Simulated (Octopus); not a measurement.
# ZnO in Octopus: convergence with order

Input of the first run (order 2); the others differ in this setting and in those tied to it:

File inp:

```
CalculationMode = gs
UnitsOutput = eV_Angstrom
PeriodicDimensions = 3
ExperimentalFeatures = yes
PseudopotentialSet = hgh_lda
XSFCoordinates = "crystal.xsf"
%Spacing
 0.09600750*angstrom | 0.09600750*angstrom | 0.09600750*angstrom
%
DerivativesOrder = 2
%KPointsGrid
 7 | 7 | 7
%
KPointsUseSymmetries = yes
XCFunctional = lda_x + lda_c_pw_mod
SmearingFunction = fermi_dirac
Smearing = 0.05*eV
ExtraStates = 6
Eigensolver = chebyshev_filter
ConvRelDens = 1e-6
MaximumIter = 120
SCFCalculateStress = yes
```

crystal.xsf

```
CRYSTAL
PRIMVEC
    5.0799806655      0.0000000000      0.0000000000
    0.0000000000      5.0799806655      0.0000000000
    0.0000000000      0.0000000000      5.0799806655
PRIMCOORD
2 1
Zn      0.0000000000      0.0000000000      0.0000000000
O       2.5399903327      2.5399903327      2.5399903327
```

Potentials or basis: hgh_lda (LDA).

The run is started by

```sh
$ OMP_NUM_THREADS=1 octopus > out.log  # reads inp and crystal.xsf
```

The cell was built by a generator and needn't be a form met in nature.

Hardware: 1 thread of Arm Neoverse V1, with other jobs on the host.

Q: The values tried are 2, 3, 4, 6, 8, 10, loosest first. From which on does the pressure stay within 0.1 GPa of the tightest run that finished?

A: From 6 on.

```tsv
order	energy less the tightest run, at zero smearing (meV/atom)	pressure (GPa)	SCF cycles	CPU time (s)	peak memory (GiB)
2	-485.69	-56.98	14	470	0.44
3	-111.77	-46.99	15	510	0.45
4	-38.26	-45.39	16	550	0.47
6	-7.84	-44.86	16	560	0.5
8	-1.90	-44.80	15	550	0.54
10	0.00	-44.79	18	670	0.58
```

Not settled before the last step: the energy (to 1 meV/atom). The tightest run that finished is the yardstick and may itself not be fully converged.

Caveat, for the tightest run too: this is an older set of potentials, less accurate than current ones; the pressure on the cell as given is tens of GPa.
